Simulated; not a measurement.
**SrBr2: a single-point run**

The task is a single-point run on SrBr2. The structure is shown as the input types it. The cell is built on a prototype (fluorite) and needn't be the phase found in nature.

Program: an electronic-structure code. Level of theory: density functional or hybrid calculation with the settings of its input, plane waves (as first typed). These are calculated values, not measurements.

3 further runs of the same task are left out: 3 that didn't finish.

### 1 The system as given

The structure is cubic, space group Fm-3m (No. 225). The conventional cell has a = 7.405 Å, b = 7.405 Å, c = 7.405 Å, α = 90.00°, β = 90.00°, γ = 90.00°. Around Sr (site symmetry m-3m) lie 8 Br at 3.21 Å. Br (site symmetry -43m) has 4 Sr at 3.21 Å as nearest neighbours.

As a file:

```xyz
3
Lattice="0.0000 3.7026 3.7026 3.7026 0.0000 3.7026 3.7026 3.7026 0.0000" Properties=species:S:1:pos:R:3 pbc="T T T"
Sr    0.0000    0.0000    0.0000
Br    1.8513    1.8513    1.8513
Br    5.5538    5.5538    5.5538
```

### 2 Input and run

input.yaml reads:

```yaml
crystal:
  lattice:
    - [0.0, 3.702565593, 3.702565593]
    - [3.702565593, 0.0, 3.702565593]
    - [3.702565593, 3.702565593, 0.0]
  atoms:
    - { symbol: Sr, position: [0.0, 0.0, 0.0] }
    - { symbol: Br, position: [0.25, 0.25, 0.25] }
    - { symbol: Br, position: [0.75, 0.75, 0.75] }
kpoints:
  mp_grid: { grid: [4, 4, 4] }
hamiltonian:
  xc: pbesol
scf:
  occupations: { method: fixed }
  n_extra_bands: 4
  max_iter: 70
output:
  forces: true
  stress: true
  eigenvalues: true
basis:
  ecutrho_ratio: 1
```

On the command line:

```
dft run input.yaml --threads 4 --pin off --max-ram 3686MiB --backend cpu --events-out ev --progress --plain --runs-dir out
```

**Question.** How will this run end, and is anything wrong with its input?

This run ends as converged, with warnings (cutoff below recommended). Its log warns: «basis.ecutrho_ratio = 1 (ecutrho = 420 eV) is below the records' recommended 1680 eV»

The suspect setting: basis.ecutrho_ratio is 1. The grid or cutoff for the density and potential is too coarse for the wavefunction basis: a density holds Fourier components up to twice the waves' wavevector.

To check: delete basis.ecutrho_ratio (the default then holds).

Cost: of two timed runs behind this (inputs of 3 atoms), the shorter took 0.85 s of wall time and the longer 1 s, on 4 threads of Arm Neoverse N1. For example: PBEsol single point, 0.85 s. The hosts were shared, so the times are rough. The program was a development build.
